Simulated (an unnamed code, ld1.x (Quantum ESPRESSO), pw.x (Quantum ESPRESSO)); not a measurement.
What a changed setting does to a pw.x run (bcc Cs)

Potential: norm-conserving Troullier–Martins (Kleinman–Bylander form), ld1.x (Quantum ESPRESSO) 7.5, PBE; core [Xe], reference 5d0 6s1 6p0; waves: 6p (bound, empty): rc 4.20 bohr; 5d (bound, empty): rc 3.65 bohr; 6s (bound): rc 3.75 bohr; local part: the s channel; core correction: a·sin(br)/r model core inside 2.35 bohr.

The reference run (k-mesh 8³, cutoffs 50/200 Ry, Fermi–Dirac 0.01 Ry, mixing_beta 0.4, conv_thr 1e-9, no spin) gives -0.01 GPa at 117.154 Å³/atom, where all-electron LAPW gives -0.00 GPa. This run, with its own iteration cap, changes conv_thr to 1e-18, a wrong or extreme entry chosen on purpose.

```
&control
  calculation='scf', prefix='x', pseudo_dir='./', outdir='./tmp', tstress=.true., disk_io='none'
/
&system
  ibrav=0, nat=1, ntyp=1, ecutwfc=50, ecutrho=200, nbnd=7,
  occupations='smearing', smearing='fd', degauss=0.01
/
&electrons
  conv_thr=1e-18, mixing_beta=0.4, electron_maxstep=70
/
ATOMIC_SPECIES
Cs 1.0 Cs.UPF
CELL_PARAMETERS angstrom
  -3.08247131 3.08247131 3.08247131
  3.08247131 -3.08247131 3.08247131
  3.08247131 3.08247131 -3.08247131
ATOMIC_POSITIONS crystal
Cs 0.0000 0.0000 0.0000
K_POINTS automatic
8 8 8 0 0 0
```

```bash
pw.x < Cs.scf.in > Cs.scf.out
```

Problem. How does the run end?

Solution. It converges in 57 iterations; the free energy moves by +0.0 meV/atom and the pressure by +0.00 GPa. The result is that of the reference run.

```
Message from routine setup:
     using ibrav=0 with symmetry is DISCOURAGED, use correct ibrav instead
     lattice parameter (alat)  =      10.0892  a.u.
     unit-cell volume          =     790.5944 (a.u.)^3
     number of electrons       =         1.00
     number of Kohn-Sham states=            7
     kinetic-energy cutoff     =      50.0000  Ry
     charge density cutoff     =     200.0000  Ry
     scf convergence threshold =      1.0E-18
     Exchange-correlation= PBE
     number of k points=    29  Fermi-Dirac smearing, width (Ry)=  0.0100
     iteration #  1     ecut=    50.00 Ry     beta= 0.40
     c_bands:  1 eigenvalues not converged
     c_bands:  1 eigenvalues not converged
     total energy              =      -6.24819724 Ry
     estimated scf accuracy    <       0.00024865 Ry
     iteration #  2     ecut=    50.00 Ry     beta= 0.40
     total energy              =      -6.24828711 Ry
     estimated scf accuracy    <       0.00009562 Ry
     iteration #  3     ecut=    50.00 Ry     beta= 0.40
     total energy              =      -6.24829461 Ry
     estimated scf accuracy    <       0.00000002 Ry
     [... 51 iterations left out ...]
     iteration # 55     ecut=    50.00 Ry     beta= 0.40
     total energy              =      -6.24829761 Ry
     estimated scf accuracy    <          1.1E-17 Ry
     iteration # 56     ecut=    50.00 Ry     beta= 0.40
     total energy              =      -6.24829761 Ry
     estimated scf accuracy    <          1.6E-17 Ry
     iteration # 57     ecut=    50.00 Ry     beta= 0.40
     the Fermi energy is    -0.5067 ev
!    total energy              =      -6.24829761 Ry
     estimated scf accuracy    <          7.6E-19 Ry
     smearing contrib. (-TS)   =      -0.00542577 Ry
     The total energy is F=E-TS. E is the sum of the following terms:
     one-electron contribution =       0.26086852 Ry
     hartree contribution      =       0.00138821 Ry
     xc contribution           =      -6.19274944 Ry
     ewald contribution        =      -0.31237913 Ry
     convergence has been achieved in  57 iterations
          total   stress  (Ry/bohr**3)                   (kbar)     P=       -0.12
     Message from routine punch:
     Nothing written, as per user request (disk_io='none')
```

The run took about 57 s on one core of a shared host (Neoverse-V2, 96 threads, 742 GiB, load 48).
